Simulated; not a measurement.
# Structures of Sb$_{3}$Ru: which is lowest?

Plane-wave DFT with scalar-relativistic PAW potentials, cutoff 420 eV, Γ-centred meshes chosen by cell and gap, Gaussian smearing with energies taken to zero width. Every cell was relaxed (cell and atoms) in a run of its own, within the symmetry of its start. Functional: PBE.

Relaxed structures (starts from databases or built by putting these elements on another compound's sites):
A. P6/mmm, 4 atoms in the computed cell, a = 5.123 Å, c = 5.020 Å; sites (symmetry × multiplicity) Sb -6m2 × 2 + 6/mmm × 1, Ru 6/mmm × 1; start: built
B. Pm-3m, 4 atoms in the computed cell, a = 4.495 Å; sites (symmetry × multiplicity) Sb 4/mm.m × 3, Ru m-3m × 1; start: built
C. Pm-3n, 8 atoms in the computed cell, a = 5.680 Å; sites (symmetry × multiplicity) Sb -4m.2 × 6, Ru m-3. × 2; start: built

Task: Rank them by energy. Could pressure change the order?

Result:
```csv
structure,group,E − E(lowest) (meV/atom),V (Å³/atom),gap on mesh (eV)
A,P6/mmm,0.0,28.52,0.00
C,Pm-3n,46,22.91,0.00
B,Pm-3m,101,22.70,0.00
```

A is lowest, 46 meV/atom under C. C is denser by 5.61 Å³/atom, so pressure favours it: ΔE/ΔV, with ΔE in eV and 1 eV/Å³ = 160.2 GPa, gives about 1.3 GPa for equal enthalpy if both cells were rigid, a rough figure since the two compress differently. Other structures may lie lower than all of these, and vibrations aren't counted.

Spin-orbit coupling is left out, which matters for the bands of heavy elements.

Run times: 3 timed runs behind this (PBE cell relaxation; inputs of 4 to 8 atoms) took 52 s to 2.3 min of wall time each, on one thread of Arm Neoverse V1. Launch command: `dft run input.yaml --threads 1 --pin off --max-ram 2560MiB --backend cpu --events-out ev --progress --plain --runs-dir out`. The hosts were shared, and the program was a development build.
